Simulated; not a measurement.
**Relaxation: CoPtO2**

The command:

```bash
dft run input.yaml --threads 2 --pin off --max-ram 4096MiB --backend cpu --events-out ev --progress --plain --runs-dir out
```

The input file (plane waves):

```yaml
crystal:
  lattice:
    - [1.397755, 2.497368, -0.125863]
    - [-1.391793, 2.493926, -0.086958]
    - [-0.083489, -1.921171, 6.087402]
  atoms:
    - { symbol: Pt, position: [0.058933, 0.963673, 0.017997] }
    - { symbol: Co, position: [0.535493, 0.61449, 0.513078], spin: 3.0 }
    - { symbol: O, position: [0.091414, 0.119083, 0.385179] }
    - { symbol: O, position: [0.892729, 0.926412, 0.645915] }
kpoints:
  mp_grid: { grid: [7, 7, 3], shift: [0.0, 0.0, 0.0] }
magnetization:
  spin_polarized: true
scf:
  occupations: { method: fermi_dirac, width: 0.033 }
  lower_state_search: "off"
hamiltonian:
  pseudopotentials: { kind: paw }
  xc: pbe
  hubbard:
    projectors: all-electron-ortho-atomic
    sites: [{ species: Co, l: d, u_eff: 6.98 }]
basis:
  ecutwfc: 420
  fft_grid_basis: typed
relax:
  max_steps: 40
  f_tol: 0.03
output:
  forces: true
  stress: true
  eigenvalues: true
  bader: true
  populations: true
  elf: true
  write_potential: true
  volumetric_format: npy
  dos:
    e_range: [-12, 8]
    de: 0.05
    projected: { site_lists: { Co: [Co], O: [O], Pt: [Pt] } }
checkpoint:
  read: saved_state
```

Origin of the cell: a cell with some sites substituted, so it need not be a known compound.

The saved state is a converged single point of the same cell.

Steps:

```
step  ΔF (meV/atom)  max force component (eV/Å)  SCF iterations  step was
   1            0.0                      12.888              25  accepted
   2         -547.1                       8.435              17  accepted
   3         -983.6                       1.040              18  accepted
   4         -994.2                       0.132              19  accepted
   5         -994.4                       0.009              21  accepted
```

Step 1, with forces in eV/Å:

```xyz
4
Lattice="1.398 2.497 -0.126 -1.392 2.494 -0.087 -0.083 -1.921 6.087" Properties=species:S:1:pos:R:3:forces:R:3 pbc="T T T" step=1
Pt   -1.260    2.516    0.018   -0.775   -0.033   -0.199
Co   -0.150    1.884    3.002    5.213  -12.888    3.118
O    -0.070   -0.215    2.323   -4.743    5.741  -10.037
O    -0.095    3.299    3.739    0.305    7.180    7.117
```

Step 2, with forces in eV/Å:

```xyz
4
Lattice="1.398 2.497 -0.126 -1.392 2.494 -0.087 -0.083 -1.921 6.087" Properties=species:S:1:pos:R:3:forces:R:3 pbc="T T T" step=2
Pt   -1.455    2.513    0.002    0.519    0.005   -0.026
Co   -0.074    1.836    3.011    2.917   -8.435    1.997
O    -0.021   -0.173    2.234   -2.879    4.383   -5.968
O    -0.026    3.308    3.836   -0.557    4.047    3.997
```

Step 3, with forces in eV/Å:

```xyz
4
Lattice="1.398 2.497 -0.126 -1.392 2.494 -0.087 -0.083 -1.921 6.087" Properties=species:S:1:pos:R:3:forces:R:3 pbc="T T T" step=3
Pt   -1.406    2.585   -0.004    0.001    0.030    0.186
Co   -0.061    1.637    3.028    0.191   -0.180    0.015
O    -0.049   -0.017    2.135   -0.345   -0.305   -1.040
O    -0.060    3.279    3.924    0.153    0.454    0.839
```

Step 4, with forces in eV/Å:

```xyz
4
Lattice="1.398 2.497 -0.126 -1.392 2.494 -0.087 -0.083 -1.921 6.087" Properties=species:S:1:pos:R:3:forces:R:3 pbc="T T T" step=4
Pt   -1.408    2.589    0.002   -0.007    0.008    0.001
Co   -0.055    1.632    3.027   -0.021   -0.012   -0.017
O    -0.066   -0.038    2.096    0.023    0.027    0.132
O    -0.046    3.301    3.957    0.005   -0.023   -0.115
```

Step 5, with forces in eV/Å:

```xyz
4
Lattice="1.398 2.497 -0.126 -1.392 2.494 -0.087 -0.083 -1.921 6.087" Properties=species:S:1:pos:R:3:forces:R:3 pbc="T T T" step=5
Pt   -1.408    2.590    0.002   -0.002    0.002    0.001
Co   -0.056    1.631    3.027    0.003   -0.001    0.000
O    -0.065   -0.036    2.101   -0.001    0.000   -0.009
O    -0.046    3.299    3.952    0.000   -0.001    0.008
```

```
Free energy lowered by  : 994.4 meV/atom
Final pressure          : 3.02 GPa
Relaxation steps listed : 5
```

Caveats: a starting moment was lost; no moments, though an odd count or open d shells may carry them; no spin-orbit coupling, though heavy elements are present; the SCF threshold is looser than advised for a stress; the electronic state may be unstable; the given cell is far from equilibrium, with atoms too close or a volume far off; the k mesh is coarse if the cell is a metal; the program can leave such a cell on a higher state.

The run took 3.8 min on 2 threads of Arm Neoverse V1 (shared host), peak memory 0.5 GiB, from a saved density.
